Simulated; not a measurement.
Theory: DFT PBE, scalar-relativistic, plane waves, PAW. All cells share a 420 eV cutoff and Γ-centred k meshes spaced at most about 0.3 Å⁻¹ (2π included). No spin polarisation in the final relaxations.

All energies are static (0 K, no zero-point motion).

Two forms of Te₃Pb₄Se were relaxed alike.

A.

```xyz
8
Lattice="6.4918 0.0000 0.0000 0.0000 6.4918 0.0000 0.0000 0.0000 6.4918" Properties=species:S:1:pos:R:3 pbc="T T T"
Te    3.2459    0.0000    0.0000
Te    0.0000    0.0000    3.2459
Te    0.0000    3.2459    0.0000
Pb    0.0000    3.2459    3.2459
Pb    3.2459    3.2459    0.0000
Pb    0.0000    0.0000    0.0000
Pb    3.2459    0.0000    3.2459
Se    3.2459    3.2459    3.2459
```

B.

```xyz
8
Lattice="-3.2481 3.2481 6.4826 3.2481 -3.2481 6.4826 3.2481 3.2481 -6.4826" Properties=species:S:1:pos:R:3 pbc="T T T"
Te    0.0000    3.2481    3.2413
Te    3.2481    0.0000    3.2413
Te    0.0000    0.0000    6.4826
Pb    0.0000    3.2481    0.0000
Pb    3.2481    0.0000    0.0000
Pb    0.0000    0.0000    3.1095
Pb    0.0000    0.0000    9.8556
Se    0.0000    0.0000    0.0000
```

Problem. Which arrangement of the elements on these sites is preferred, and by what margin?

Solution. B is lower, by 5 meV/atom. The two share one framework of sites and differ in which element sits where. A has Te and Se ordered on rock salt sites, space group Pm-3m (No. 221), 34.2 Å³/atom and a gap of 0.20 eV on its mesh; B has Te and Se ordered on rock salt sites, space group I4/mmm (No. 139), 34.2 Å³/atom and a gap of 0.44 eV. Counting Se or Te atoms around Pb (for each partner element, those within 1.25 times its shortest distance or 1.15 times the sum of covalent radii, where it is the nearest in units of that sum or under 1.3), A and B both have Pb 6. Both come from invented guesses.

Spin–orbit coupling, which can matter for Pb and Te, is left out. Kohn–Sham gaps at this level usually fall short of measured ones. The missing spin–orbit coupling can work the other way here. Cells relaxed within their symmetry can be saddle points.

Timing: of two of the runs behind this (PBE cell relaxation; inputs of 8 atoms), the shorter needed 64 s of wall time and the longer 3.6 min, on one thread of Arm Neoverse V1. Launch command: `dft run input.yaml --threads 1 --pin off --max-ram 2560MiB --backend cpu --events-out ev --progress --plain --runs-dir out`. The hosts were shared, so the times are rough. The program was a development build.
